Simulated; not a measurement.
C, A15: geometry optimisation

The calculation used an electronic-structure code, DFT, PBEsol, plane waves (420 eV) with PAW, scalar-relativistic. The PAW files were generated under PBE, with cores re-solved for the functional.

k-point mesh 7×7×7, Fermi-Dirac smearing 0.1 eV, no spin polarisation. Cell and atoms relax.

Starting structure:

```
CELL_PARAMETERS angstrom
3.75460 0.00000 0.00000
0.00000 3.75460 0.00000
0.00000 0.00000 3.75460
ATOMIC_POSITIONS crystal
C 0.00000 0.00000 0.00000
C 0.50000 0.50000 0.50000
C 0.25000 0.00000 0.50000
C 0.75000 0.00000 0.50000
C 0.50000 0.25000 0.00000
C 0.50000 0.75000 0.00000
C 0.00000 0.50000 0.25000
C 0.00000 0.50000 0.75000
```

What cell does the relaxation end in?

Pm-3n with a = 3.818 Å; 6.96 Å³ per atom against 6.62 at the start (5.1 %).

How much energy does the relaxation gain?

10.0 meV per atom.

Path of the relaxation (the plane waves are chosen anew near the end, which can shift the energy a little):

| step | E − E(final) (meV/atom) | V (Å³/atom) | P (GPa) | max force (eV/Å) |
| --- | --- | --- | --- | --- |
| 0 | 9.98 | 6.616 | 9.76 | 0.000 |
| 1 | 3.08 | 6.782 | 4.55 | 0.000 |
| 2 | 1.27 | 6.935 | 0.24 | 0.000 |
| 3 | 1.29 | 6.943 | 0.01 | 0.000 |
| 4 | 0.04 | 6.943 | 0.34 | 0.000 |
| 5 | 0.06 | 6.956 | 0.01 | 0.000 |
| 6 | 0.00 | 6.956 | 0.02 | 0.000 |

Time and hardware: the PBEsol relaxation behind this (8 atoms in its input) took 3.3 s of wall time on 4 threads of Arm Neoverse V2, with a peak memory of 0.32 GiB. Launch command: `dft run input.yaml --threads 4 --pin off --max-ram 8192MiB --backend cpu --events-out ev --progress --plain --runs-dir out`. The host was shared, so the time is rough. The program was a development build.
